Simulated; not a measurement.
Computed with DFT PBE, scalar-relativistic, plane waves, PAW. All cells share a 420 eV cutoff and Γ-centred k meshes spaced at most about 0.3 Å⁻¹ (about 0.25 or finer for metals, 2π included). No spin polarisation.

Each guess is relaxed in cell and atoms at zero pressure, on a coarse mesh first where it starts far from rest and then on a converged one. The steps can't lower the symmetry of the start, but it can rise. Energies are static (0 K, no zero-point motion).

Two unrelaxed guesses for Li5Ge:

A.

```xyz
6
Lattice="-3.0108 3.0108 2.1550 3.0108 -3.0108 2.1550 3.0108 3.0108 -2.1550" Properties=species:S:1:pos:R:3 pbc="T T T"
Li    4.2511    0.0000    0.0000
Li    1.7705    0.0000    0.0000
Li    0.0000    4.2511    0.0000
Li    0.0000    1.7705    0.0000
Li    0.0000    0.0000    2.1550
Ge    0.0000    0.0000    0.0000
```

B.

```xyz
6
Lattice="4.3071 0.0000 0.0000 0.0000 4.3071 0.0000 0.0000 0.0000 5.0281" Properties=species:S:1:pos:R:3 pbc="T T T"
Li    0.0000    2.1535    1.0775
Li    2.1535    0.0000    1.0775
Li    0.0000    2.1535    3.9506
Li    2.1535    0.0000    3.9506
Li    2.1535    2.1535    2.5140
Ge    0.0000    0.0000    2.5140
```

Task: Where do they end, and which end is lower?

Result: B ends lower, by 238 meV/atom. A: I4/mmm at 13.0 Å³/atom → I4/mmm at 26.3 Å³/atom; B: P4/mmm at 15.5 Å³/atom → P4/mmm at 17.6 Å³/atom. Counting Li atoms around Ge (those within 1.25 times the shortest such distance or 1.15 times the sum of covalent radii), the end of A has Ge 6 and the end of B has Ge 12. End of A. Conventional cell: a = 7.967 Å, c = 4.979 Å. Li on a site of symmetry m2m has 1 Ge at 2.45 Å; Li on a site of symmetry 4/mmm is surrounded by 2 Ge at 2.49 Å; Ge has 6 Li at 2.45–2.49 Å. End of B. Conventional cell: a = 3.972 Å, c = 6.676 Å. Li on a site of symmetry 2mm is surrounded by 2 Ge at 2.78 Å and 7 Li at 2.78–2.81 Å; around Li on a site of symmetry 4/mmm lie 8 Li at 2.78 Å and 4 Ge at 2.81 Å; Ge is surrounded by 12 Li at 2.78–2.81 Å.

Ends held by symmetry can be saddle points.
